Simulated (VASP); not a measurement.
Input and output of a VASP r²SCAN single-point calculation on AlAs (strained zincblende)

INCAR

```
LASPH = .TRUE.
ALGO = Normal
SIGMA = 0.01
LELF = .TRUE.
ENCUT = 520
LWAVE = .FALSE.
PREC = Accurate
ISIF = 2
NELM = 120
NBANDS = 11
ISMEAR = 0
EDIFF = 1E-7
NSW = 0
IBRION = -1
LREAL = .FALSE.
METAGGA = R2SCAN
LCHARG = .TRUE.
```

KPOINTS

```
KPOINTS created by Atomic Simulation Environment
0
Gamma
8 8 8
0 0 0
```

KPOINTS_OPT

```
special points
6
Reciprocal
0.0000000000 0.0000000000 0.0000000000 1
-0.5000000000 -0.5000000000 0.0000000000 1
-0.3750000000 -0.3750000000 0.2500000000 1
-0.3750000000 0.0000000000 0.3750000000 1
0.0000000000 0.0000000000 0.5000000000 1
-0.5000000000 -0.2500000000 0.2500000000 1
```

POSCAR

```
Al As
 1.0000000000000000
     0.0000000000000000    2.8673138841000001    2.8117172128000001
     2.8673138841000001    0.0000000000000000    2.8117172128000001
     2.8673138841000001    2.8673138841000001    0.0000000000000000
 Al  As
   1   1
Cartesian
  0.0000000000000000  0.0000000000000000  0.0000000000000000
  1.4336569420499998  1.4336569420499998  1.4058586063999998
```

VASP ran with the recommended PBE PAW datasets (8 valence electrons in the cell).

Command

```
mpirun -np 1 vasp_std
```

OSZICAR

```
N       E                     dE             d eps       ncg     rms          rms(c)
DAV:   1     0.717019684333E+00    0.71702E+00   -0.30007E+03  1298   0.555E+02
DAV:   2    -0.228524339923E+02   -0.23569E+02   -0.22607E+02  1629   0.899E+01
DAV:   3    -0.239326801814E+02   -0.10802E+01   -0.10781E+01  1665   0.194E+01
DAV:   4    -0.239406434350E+02   -0.79633E-02   -0.79628E-02  1498   0.194E+00
DAV:   5    -0.239408075386E+02   -0.16410E-03   -0.16410E-03  1628   0.275E-01    0.430E+00
DAV:   6    -0.226819454468E+02    0.12589E+01   -0.63788E-01  1461   0.352E+00    0.249E+00
DAV:   7    -0.226856930978E+02   -0.37477E-02   -0.17950E-01  1457   0.195E+00    0.103E+00
DAV:   8    -0.226919599235E+02   -0.62668E-02   -0.11748E-02  1599   0.676E-01    0.183E-01
DAV:   9    -0.226918444473E+02    0.11548E-03   -0.12641E-03  1552   0.156E-01    0.127E-01
DAV:  10    -0.226918876147E+02   -0.43167E-04   -0.12888E-04  1511   0.859E-02    0.400E-02
DAV:  11    -0.226918845504E+02    0.30643E-05   -0.94983E-06  1504   0.150E-02    0.199E-02
DAV:  12    -0.226918858288E+02   -0.12785E-05   -0.50159E-06  1499   0.918E-03    0.383E-03
DAV:  13    -0.226918860055E+02   -0.17671E-06   -0.81659E-07  1445   0.377E-03    0.727E-04
DAV:  14    -0.226918859174E+02    0.88161E-07   -0.27108E-08   820   0.103E-03
   1 F= -.22691886E+02 E0= -.22691886E+02  d E =-.100557E-42
       N       E                     dE             ncg
DAV:   1     0.896645204086E+03   -0.12492E+04      132
DAV:   2     0.754005516659E+03   -0.14264E+03      193
DAV:   3     0.749045891628E+03   -0.49596E+01      178
DAV:   4     0.749006663178E+03   -0.39228E-01      167
DAV:   5     0.749005763027E+03   -0.90015E-03      150
DAV:   6     0.749005732571E+03   -0.30457E-04      167
DAV:   7     0.749005731721E+03   -0.84953E-06      172
DAV:   8     0.749005731689E+03   -0.32425E-07      143
```

From OUTCAR

```
k-points           NKPTS =     59   k-points in BZ     NKDIM =     59   number of bands    NBANDS=     11

   NELECT =       8.0000    total number of electrons

   dimension x,y,z NGX =    30 NGY =   30 NGZ =   30
   dimension x,y,z NGXF=    60 NGYF=   60 NGZF=   60

  energy-cutoff  :      520.00
  volume of cell :       46.23
      direct lattice vectors                 reciprocal lattice vectors
     0.000000000  2.867313884  2.811717213    -0.174379234  0.174379234  0.177827271
     2.867313884  0.000000000  2.811717213     0.174379234 -0.174379234  0.177827271
     2.867313884  2.867313884  0.000000000     0.174379234  0.174379234 -0.177827271

 k-points in reciprocal lattice and weights: KPOINTS created by Atomic Simulation Env
   0.00000000  0.00000000  0.00000000       0.002
   0.12500000  0.00000000  0.00000000       0.016
   0.25000000  0.00000000  0.00000000       0.016
   0.37500000 -0.00000000  0.00000000       0.016
   0.50000000  0.00000000  0.00000000       0.008
   0.12500000  0.12500000  0.00000000       0.004
   0.25000000  0.12500000  0.00000000       0.016
   0.37500000  0.12500000  0.00000000       0.016
   ...

 E-fermi :   3.6616

 k-point     1 :       0.0000    0.0000    0.0000
  band No.  band energies     occupation
      1      -8.7063      2.00000
      2       3.4713      2.00000
      3       3.4713      2.00000
      4       3.5680      2.00000
      5       6.0421      0.00000
      6       8.1557      0.00000
      7       8.1911      0.00000
      8       8.1911      0.00000
      9      12.8063      0.00000
     10      13.1251      0.00000
     11      13.1654      0.00000

 k-point     2 :       0.1250    0.0000    0.0000
  band No.  band energies     occupation
      1      -8.5499      2.00000
      2       2.1183      2.00000
      3       3.3012      2.00000
      4       3.3847      2.00000
      5       6.7406      0.00000
      6       8.4444      0.00000
      7       8.4741      0.00000
      8       8.6297      0.00000
      9      12.2738      0.00000
     10      12.5357      0.00000
     11      13.8487      0.00000

 k-point     3 :       0.2500    0.0000    0.0000
  band No.  band energies     occupation
      1      -8.1170      2.00000
      2       0.1256      2.00000
      3       2.9616      2.00000
      4       3.0804      2.00000
      5       6.5488      0.00000
      6       8.7854      0.00000
      7       8.8563      0.00000
      8      10.4493      0.00000
      9      12.2890      0.00000
     10      12.3563      0.00000
     11      13.6242      0.00000

 k-point     4 :       0.3750   -0.0000    0.0000
  band No.  band energies     occupation
      1      -7.5601      2.00000
      2      -1.4586      2.00000
      3       2.6870      2.00000
      4       2.8354      2.00000
      5       6.1977      0.00000
      6       8.6371      0.00000
      7       8.7896      0.00000
      8      11.7970      0.00000
      9      13.5831      0.00000
     10      13.7324      0.00000
     11      13.9791      0.00000

 k-point     5 :       0.5000    0.0000    0.0000
  band No.  band energies     occupation
      1      -7.2649      2.00000
      2      -2.1066      2.00000
      3       2.5865      2.00000
      4       2.7461      2.00000
      5       6.0652      0.00000
      6       8.5128      0.00000
      7       8.6816      0.00000
      8      11.8622      0.00000
      9      15.3415      0.00000
     10      15.7273      0.00000
     11      15.8772      0.00000

 k-point     6 :       0.1250    0.1250    0.0000
  band No.  band energies     occupation
      1      -8.4926      2.00000
      2       2.2298      2.00000
      3       2.9624      2.00000
      4       2.9624      2.00000
      5       7.3807      0.00000
      6       7.5351      0.00000
      7       9.0174      0.00000
      8       9.0174      0.00000
      9      11.5965      0.00000
     10      13.1017      0.00000
     11      14.2694      0.00000

 k-point     7 :       0.2500    0.1250    0.0000
  band No.  band energies     occupation
      1      -8.1452      2.00000
      2       0.6565      2.00000
      3       2.5592      2.00000
      4       2.6814      2.00000
      5       7.2010      0.00000
      6       8.0597      0.00000
      7       9.6192      0.00000
      8       9.6601      0.00000
      9      11.6944      0.00000
     10      13.2723      0.00000
     11      14.8739      0.00000

 k-point     8 :       0.3750    0.1250    0.0000
  band No.  band energies     occupation
      1      -7.6136      2.00000
      2      -0.9703      2.00000
      3       2.2562      2.00000
      4       2.3166      2.00000
      5       6.9091      0.00000
      6       8.5690      0.00000
      7       9.5284      0.00000
      8      10.1196      0.00000
      9      13.3048      0.00000
     10      14.4746      0.00000
     11      14.7119      0.00000

 k-point     9 :       0.5000    0.1250    0.0000
  band No.  band energies     occupation
      1      -7.1967      2.00000
      2      -1.9191      2.00000
      3       1.8937      2.00000
      4       2.3147      2.00000
      5       6.7634      0.00000
      6       8.5025      0.00000
      7       9.1770      0.00000
      8      11.7550      0.00000
      9      13.5837      0.00000
     10      15.6708      0.00000
     11      15.9840      0.00000

 k-point    10 :      -0.3750    0.1250    0.0000
  band No.  band energies     occupation
      1      -7.3083      2.00000
      2      -1.6910      2.00000
      3       1.7512      2.00000
      4       2.5471      2.00000
      5       6.8810      0.00000
      6       8.6151      0.00000
      7       8.9999      0.00000
      8      12.0571      0.00000
      9      13.2352      0.00000
     10      14.0820      0.00000
     11      15.5895      0.00000

 k-point    11 :      -0.2500    0.1250    0.0000
  band No.  band energies     occupation
      1      -7.8195      2.00000
      2      -0.4539      2.00000
      3       1.9149      2.00000
      4       2.9329      2.00000
      5       7.2099      0.00000
      6       8.8798      0.00000
      7       8.9364      0.00000
      8      10.4914      0.00000
      9      11.5887      0.00000
     10      13.9392      0.00000
     11      15.1445      0.00000

 k-point    12 :      -0.1250    0.1250    0.0000
  band No.  band energies     occupation
      1      -8.3041      2.00000
      2       1.0916      2.00000
      3       2.5169      2.00000
      4       3.2798      2.00000
      5       7.3573      0.00000
      6       8.4359      0.00000
      7       8.5923      0.00000
      8       9.6575      0.00000
      9      11.3849      0.00000
     10      12.7042      0.00000
     11      14.9222      0.00000

 k-point    13 :       0.2500    0.2500    0.0000
  band No.  band energies     occupation
      1      -7.8954      2.00000
      2       0.3706      2.00000
      3       2.0870      2.00000
      4       2.0870      2.00000
      5       6.4134      0.00000
      6       7.6919      0.00000
      7      10.8098      0.00000
      8      10.8098      0.00000
      9      11.6319      0.00000
     10      13.9869      0.00000
     11      16.6415      0.00000

 k-point    14 :       0.3750    0.2500    0.0000
  band No.  band energies     occupation
      1      -7.4427      2.00000
      2      -0.6989      2.00000
      3       1.5221      2.00000
      4       1.7993      2.00000
      5       6.3444      0.00000
      6       7.6059      0.00000
      7      10.6965      0.00000
      8      11.2283      0.00000
      9      13.8358      0.00000
     10      15.0761      0.00000
     11      16.6724      0.00000

 k-point    15 :       0.5000    0.2500    0.0000
  band No.  band energies     occupation
      1      -7.0092      2.00000
      2      -1.5544      2.00000
      3       0.8142      2.00000
      4       1.7871      2.00000
      5       6.3808      0.00000
      6       8.9705      0.00000
      7      10.4229      0.00000
      8      10.8592      0.00000
      9      14.5668      0.00000
     10      15.6383      0.00000
     11      17.2554      0.00000

 k-point    16 :      -0.3750    0.2500    0.0000
  band No.  band energies     occupation
      1      -6.9621      2.00000
      2      -1.6295      2.00000
      3       0.4191      2.00000
      4       2.0514      2.00000
      5       6.6615      0.00000
      6       9.8847      0.00000
      7      10.4356      0.00000
      8      11.4404      0.00000
      9      12.6911      0.00000
     10      13.1382      0.00000
     11      17.0760      0.00000

 ...

  Total       -0.3471779     -0.3471779     -0.0114956      0.0000000      0.0000000      0.0000000
  in kB      -12.0312433    -12.0312433     -0.3983729      0.0000000      0.0000000      0.0000000
  external PRESSURE =      -8.1536199 kB  Pullay stress =       0.0000000 kB

 POSITION                                       TOTAL-FORCE (eV/Angst)
 -----------------------------------------------------------------------------------
      0.00000      0.00000      0.00000         0.000000      0.000000      0.000000
      1.43366      1.43366      1.40586        -0.000000     -0.000000      0.000000
 -----------------------------------------------------------------------------------
    total drift:                               -0.000002     -0.000002     -0.000001

  FREE ENERGIE OF THE ION-ELECTRON SYSTEM (eV)
  ---------------------------------------------------
  free  energy   TOTEN  =       -22.6918859174 eV

  energy  without entropy=      -22.6918859174  energy(sigma->0) =      -22.69188592
```

The gap between bands v and c is 1.69 eV, the least direct gap is 2.47 eV and the pressure is -0.8 GPa.

Band v is the last that the valence electrons fill when counted band by band, and c is the next.

The run took about 1.8 min on one core of a shared host (Intel Xeon Platinum 8488C) and held 0.19 GiB at most.
